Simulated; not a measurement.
A plane-wave DFT run (scalar-relativistic PAW potentials unless the input names others): input and command.

```yaml
crystal:
  lattice:
    - [4.9224166225, 0.0, 0.0]
    - [0.0, 4.9224166225, 0.0]
    - [0.0, 0.0, 4.9224166225]
  atoms:
    - { symbol: Re, position: [0.0, 0.5, 0.25] }
    - { symbol: Re, position: [0.0, 0.5, 0.75] }
    - { symbol: Re, position: [0.25, 0.0, 0.5] }
    - { symbol: Re, position: [0.75, 0.0, 0.5] }
    - { symbol: Re, position: [0.5, 0.75, 0.0] }
    - { symbol: Re, position: [0.5, 0.25, 0.0] }
    - { symbol: Pt, position: [0.0, 0.0, 0.0] }
    - { symbol: Pt, position: [0.5, 0.5, 0.5] }
basis:
  ecutwfc: 500
kpoints:
  mp_grid: { grid: [8, 8, 8] }
hamiltonian:
  xc: r2scan
scf:
  occupations: { method: gaussian, width: 0.1 }
  convergence: { dr2_threshold: 1.0e-11 }
output:
  forces: true
  eigenvalues: true
  stress: true
```

```bash
dft run input.yaml --threads 1 --pin off --max-ram 2560MiB --backend cpu --events-out ev --progress --plain --runs-dir out
```

Abridged log:
```
Basis set: ecut = 500 eV, 2969 PW (Γ), exchange–correlation on 144×144×144 points (64 copies of the dense FFT grid, shifted against one another)
Bands: 76, of which v1, the nominal top of the filled ones, is band 63 counted from 1 (62 counted from 0)
Symmetry: 48 space group operations
k-points: 35 of 512
SCF iter   1: F=—  HF=-90357.089980 eV  |F-HF|=—  |Δ(HF+E_count)|=         —  Δρ=1.75e-2  dr2=4.80e-1  dr2_τ=4.80e-1  ethr=1.77e-3  ⟨swp⟩=5.7  Hψ=9010  notcnv=0
SCF iter   2: F=—  HF=-90357.123772 eV  |F-HF|=—  |Δ(HF+E_count)|=   3.38e-2  Δρ=6.70e-3  dr2=1.71e-2  dr2_τ=2.59e-2  ethr=3.81e-4  ⟨swp⟩=2.1  Hψ=4228  notcnv=0  defer=92
SCF iter   3: F=—  HF=-90357.133173 eV  |F-HF|=—  |Δ(HF+E_count)|=   9.40e-3  Δρ=3.77e-3  dr2=5.78e-3  dr2_τ=4.76e-4  ethr=1.36e-5  ⟨swp⟩=2.0  Hψ=3005  notcnv=0  defer=92
SCF iter   4: F=—  HF=-90357.136294 eV  |F-HF|=—  |Δ(HF+E_count)|=   3.12e-3  Δρ=3.73e-4  dr2=1.30e-4  dr2_τ=1.69e-5  ethr=4.59e-6  ⟨swp⟩=2.0  Hψ=3582  notcnv=0  defer=92
SCF iter   5: F=—  HF=-90357.136338 eV  |F-HF|=—  |Δ(HF+E_count)|=   4.40e-5  Δρ=1.09e-4  dr2=1.79e-5  dr2_τ=2.19e-6  ethr=1.03e-7  ⟨swp⟩=2.0  Hψ=4716  notcnv=0  defer=92
SCF iter   6: F=—  HF=-90357.136321 eV  |F-HF|=—  |Δ(HF+E_count)|=   1.69e-5  Δρ=3.60e-5  dr2=2.15e-6  dr2_τ=2.91e-7  ethr=1.42e-8  ⟨swp⟩=2.0  Hψ=3611  notcnv=0  defer=92
SCF iter   7: F=—  HF=-90357.136337 eV  |F-HF|=—  |Δ(HF+E_count)|=   1.56e-5  Δρ=6.74e-6  dr2=6.50e-8  dr2_τ=1.00e-9  ethr=1.71e-9  ⟨swp⟩=2.0  Hψ=3408  notcnv=0  defer=92
SCF iter   8: F=—  HF=-90357.136337 eV  |F-HF|=—  |Δ(HF+E_count)|=   1.34e-9  Δρ=7.47e-7  dr2=4.74e-10  dr2_τ=5.24e-11  ethr=5.16e-11  ⟨swp⟩=2.0  Hψ=3493  notcnv=0  defer=92
SCF iter   9: F=-90357.136337 eV  HF=-90357.136337 eV  |F-HF|=0.00e0  |Δ(HF+E_count)|=  2.91e-10  Δρ=1.02e-7  dr2=5.33e-12  dr2_τ=2.51e-12  ethr=1.00e-12  ⟨swp⟩=9.4  Hψ=14000  notcnv=0
SCF 1 converged in 9 iterations: F = -90357.136337 eV  dr2 = 5.33e-12
SCF converged after 9 iterations
Free energy (F): -90357.136337 eV
Harris-Foulkes:  -90357.136337 eV  (|F-HF|=0.00e0)
Internal energy: -90357.107068 eV  (E = F + TS)
E sigma→0 (E₀):  -90357.121703 eV
Entropy (-TS):   -0.029268 eV (-3.659 meV/atom)
Fermi energy:    24.380925 eV
--- Forces (eV/Å), atoms counted from 1 ---
  atom   1  Re     0.00000000     0.00000000     0.00000000
  atom   2  Re     0.00000000     0.00000000     0.00000000
  atom   3  Re     0.00000000     0.00000000     0.00000000
  atom   4  Re     0.00000000     0.00000000     0.00000000
  atom   5  Re     0.00000000     0.00000000     0.00000000
  atom   6  Re     0.00000000     0.00000000     0.00000000
  atom   7  Pt     0.00000000     0.00000000     0.00000000
  atom   8  Pt     0.00000000     0.00000000     0.00000000
--- Stress (GPa, compression-positive) ---
        0.000336       0.000000       0.000000
        0.000000       0.000336       0.000000
        0.000000       0.000000       0.000336
  P = ⅓ Tr σ = 0.0003 GPa (0.003 kbar)
```

Apart from outputs, empty bands and the relaxation, which only the reference makes, the input differs from a reference run on usual settings in scf.convergence.dr2_threshold: not typed → 1e-11. The reference, at the same geometry, ended its own course with pressure 0.00 GPa, largest force 0.000 eV/Å, no gap on the mesh. This run converged in 9 SCF iterations with an energy at zero smearing within 0.01 meV/atom of the reference's, pressure 0.00 GPa, largest force 0.000 eV/Å, no gap on the mesh.

It took 54 s on 1 thread of Arm Neoverse V1 (shared host), peak memory 0.72 GiB.